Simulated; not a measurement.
The cell is a free-standing Janus 1T monolayer of GeClBr; cell and atoms were relaxed with r2SCAN. The sheet's in-plane cell has a = 3.962 Å, b = 3.962 Å (γ = 120.0°), and its outermost atoms lie 3.07 Å apart along the normal. Around Ge lie 3 Cl at 2.70 Å and 3 Br at 2.82 Å; around Cl lie 3 Ge at 2.70 Å; around Br lie 3 Ge at 2.82 Å.

```yaml
crystal:
  lattice:
    - [3.96220, 0.00000, 0.00000]
    - [-1.98110, 3.43136, 0.00000]
    - [0.00000, 0.00000, 29.27131]
  atoms:
    - { symbol: Ge, position: [0.00000, 0.00000, 0.30989] }
    - { symbol: Cl, position: [0.33333, 0.66667, 0.35869] }
    - { symbol: Br, position: [0.66667, 0.33333, 0.25383] }
```
Two periodic directions, a and b.

4 runs of the program on this cell differ in the functional (and in the settings that go with it). Levels are in eV from each run's valence top; v1 is the last filled band, c1 the first empty one.

Run A, mean stress +0.6 N/m (compression positive):
```tsv
point	v4	v3	v2	v1	c1	c2
Γ	-1.67	-1.13	-1.13	-0.54	2.54	3.85
M	-2.53	-1.57	-1.42	-0.59	3.54	4.64
K	-3.08	-1.70	-1.57	-0.01	4.37	4.56
```

Run B, mean stress +0.2 N/m (compression positive):
```tsv
point	v4	v3	v2	v1	c1	c2
Γ	-1.99	-1.35	-1.35	-0.54	3.40	4.75
M	-2.90	-1.87	-1.69	-0.64	4.43	5.60
K	-3.48	-2.03	-1.85	-0.01	5.31	5.53
```

Run C, mean stress -1.6 N/m (compression positive):
```tsv
point	v4	v3	v2	v1	c1	c2
Γ	-1.63	-1.08	-1.08	-0.57	2.39	3.77
M	-2.51	-1.53	-1.38	-0.63	3.42	4.58
K	-3.08	-1.66	-1.53	-0.01	4.29	4.48
```

Run D, mean stress +0.2 N/m (compression positive):
```tsv
point	v4	v3	v2	v1	c1	c2
Γ	-2.01	-1.35	-1.35	-0.55	4.10	5.47
M	-2.94	-1.89	-1.70	-0.66	5.15	6.33
K	-3.52	-2.05	-1.87	-0.02	6.03	6.27
```

Task: Match the runs to LDA, PBE, HSE06, PBE0.

Result: A is PBE, B is HSE06, C is LDA, D is PBE0. In order of the gap: LDA 2.39, PBE 2.54, HSE06 3.40, PBE0 4.10 eV.

The cell comes from a prototype generator: it can be a known phase or a hypothetical one. Spin polarisation is off.

The runs are scalar-relativistic, without spin-orbit coupling.

The program warns that its thresholds are loose for a hybrid's stress.

The meshes of the hybrids are coarse, so their gaps aren't converged to the digits shown.

Wall time of the runs with 3 atoms in the input: LDA single point, 6.1 s; PBE band structure, 7.6 s; r2SCAN relaxation, 33 s; PBE relaxation, 38 s; HSE06 single point, 2.8 min; PBE0 single point, 2.9 min. They ran on 4 threads of Intel Xeon Platinum 8259CL (Skylake/Cascade Lake). Launch command: `dft run input.yaml --threads 4 --pin off --max-ram 5529MiB --backend cpu --events-out ev --progress --plain --runs-dir out`. Each time covers all that its run computed. The hosts were shared, so the times are rough. The program was a development build.
